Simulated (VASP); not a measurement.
The system is MgTe2.

```
CELL_PARAMETERS angstrom
4.68694 0.00000 0.00000
0.00000 4.68694 0.00000
0.00000 0.00000 4.17283
ATOMIC_POSITIONS crystal
Mg 0.50000 0.50000 0.50000
Te 0.00000 0.50000 0.00000
Te 0.50000 0.00000 0.00000
```

The cell was built by a generator and needn't be a form met in nature.

| Quantity | Value |
| --- | --- |
| Program | VASP 6.6.1 |
| Task | relaxation of cell and atoms |
| Functional | BLYP |
| Potentials or basis | VASP PAW PBE potentials, release 64 (Mg, Te) |
| Cutoff | 600 eV |
| k mesh | 6 × 6 × 7 |
| Occupations | gaussian, width 0.02 eV |
| Spin | no spin polarisation |

At the start: pressure 2.8 GPa; volume 30.56 Å³/atom.

**Question.** Where does the relaxation end?

**Answer.** Over 9 steps the energy falls by 18.1 meV/atom and the volume is 32.72 Å³/atom (+7.1 %); space group P4/mmm (No. 123, to 0.05 Å).

Step by step:
```csv
step,energy change (eV),largest force (eV/Å),pressure (GPa),volume (Å³)
1,0.0000,0.0000,2.84,91.67
2,-0.0529,0.0000,-0.33,99.03
3,-0.0540,0.0000,0.02,98.04
4,-0.0539,0.0000,-0.03,98.17
5,-0.0541,0.0000,-0.04,98.22
6,-0.0544,0.0000,-0.05,98.38
7,-0.0544,0.0000,-0.05,98.36
8,-0.0544,0.0000,-0.05,98.36
9,-0.0544,0.0000,0.02,98.15
```

Final structure:
```xyz
3
Lattice="4.7916 0.0000 0.0000 0.0000 4.7916 0.0000 0.0000 0.0000 4.2751" Properties=species:S:1:pos:R:3 pbc="T T T"
Mg    2.3958    2.3958    2.1375
Te    0.0000    2.3958    0.0000
Te    2.3958    0.0000    0.0000
```

Caveat: the PAW data sets were made with another functional, which shifts forces and pressure a little.

Time and hardware: the BLYP cell relaxation behind this (3 atoms in its input) took 4.1 min (wall time) on one MPI rank of AMD EPYC 7R13 (Zen 3). Command: `mpirun -np 1 vasp_std > vasp.out`. The host was shared, so the time is rough.
